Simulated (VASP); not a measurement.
# PbS: local potentials

PbS, Fm-3m (no. 225), 2 atoms in the cell. R2SCAN, local potentials; PAW potentials Pb_d, S (PBE set).

## Input

INCAR.step1:
```
SYSTEM = PbS
  PREC = Accurate
  ENCUT = 700
  EDIFF = 1E-6
  ISMEAR = 0
  SIGMA = 0.02
  LASPH = .True.
  LREAL = .False.
  ALGO = Normal
  NELM = 120
  LWAVE = .True.
  LCHARG = .False.
  NBANDS = 17
  KPAR = 2
  METAGGA = R2SCAN
  LMIXTAU = .True.
  LVHAR = .True.
```

INCAR.step2, as INCAR.step1 but for:
```
- LWAVE = .True.
- LVHAR = .True.
+ ISTART = 1
+ LWAVE = .False.
+ LVTOT = .True.
```

KPOINTS:
```
Automatic mesh
0
Gamma
  11 11 11
  0 0 0
```

POSCAR:
```
PbS
1.0
    0.0000000000      2.9657500000      2.9657500000
    2.9657500000      0.0000000000      2.9657500000
    2.9657500000      2.9657500000      0.0000000000
Pb S
1 1
Direct
    0.0000000000      0.0000000000      0.0000000000
    0.5000000000      0.5000000000      0.5000000000
```

Commands (each step's output is kept before the next begins):
```
cat potpaw_PBE.64/Pb_d/POTCAR potpaw_PBE.64/S/POTCAR > POTCAR
cp INCAR.step1 INCAR
mpirun -np 2 vasp_std > vasp.out
mv LOCPOT LOCPOT.hartree
cp INCAR.step2 INCAR
mpirun -np 2 vasp_std > vasp.out
mv LOCPOT LOCPOT.total
```

## Result

- Top filled level over the potential at the emptiest point (eV): -3.61
- Mean exchange-correlation potential (eV): -10.26
- Exchange-correlation potential at the emptiest point (eV): -7.21

Limits: the top filled level is the valence top on the mesh where the run has a gap and the Fermi level where it has none, and both move with the k mesh; with a meta-GGA the file holds only the multiplicative part of the exchange-correlation potential.

VASP 6.6.1 took 106 s on 2 cores (Intel Xeon 6975P-C (Granite Rapids)), a shared host.
